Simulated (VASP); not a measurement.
CsBr in VASP 6.6.1, single-point calculation

INCAR

```
NELM = 84
LWAVE = .FALSE.
NBANDS = 15
MAGMOM = 1
ISIF = 2
ENCUT = 520
LREAL = .FALSE.
LCHARG = .FALSE.
LASPH = .TRUE.
EDIFF = 1E-7
SIGMA = 0.02
PREC = Accurate
ISPIN = 2
IBRION = -1
GGA = PE
ISMEAR = -1
NSW = 0
```

KPOINTS

```
KPOINTS created by Atomic Simulation Environment
0
Gamma
6 6 6
0 0 0
```

POSCAR

```
Cs Br
 1.0000000000000000
     0.0000000000000000    3.5095860931999998    3.5095860931999998
     3.5095860931999998    0.0000000000000000    3.5095860931999998
     3.5095860931999998    3.5095860931999998    0.0000000000000000
 Cs  Br
   1   1
Cartesian
  0.0000000000000000  0.0000000000000000  0.0000000000000000
  3.5095860931999998  3.5095860931999998  3.5095860931999998
```

The recommended PBE PAW datasets give the neutral cell 16 valence electrons.

Command

```
mpirun -np 1 vasp_std
```

Standard output (part)

```
POSCAR found type information on POSCAR CsBr
 POSCAR found :  2 types and       2 ions
|     EEEEEEE  RRRRRR   RRRRRR   OOOOOOO  RRRRRR      ###     ###     ###     |
|     E        R     R  R     R  O     O  R     R     ###     ###     ###     |
|     E        R     R  R     R  O     O  R     R     ###     ###     ###     |
|     EEEEE    RRRRRR   RRRRRR   O     O  RRRRRR       #       #       #      |
|     E        R    R   R    R   O     O  R    R      ###     ###     ###     |
|     EEEEEEE  R     R  R     R  OOOOOOO  R     R     ###     ###     ###     |
|     ERROR: You have set 1 value(s) for MAGMOM; however for                  |
|     spin-polarized calculations (ISPIN=2), MAGMOM has to be a list of       |
|     NIONS values. NIONS=2 in your calculation.                              |
|       ---->  I REFUSE TO CONTINUE WITH THIS SICK JOB ... BYE!!! <----       |
```

VASP stopped before the first electronic step.

The fault: too few starting moments.

The run took about 0.4 s on one core of a shared host (Intel Xeon 6975P-C).
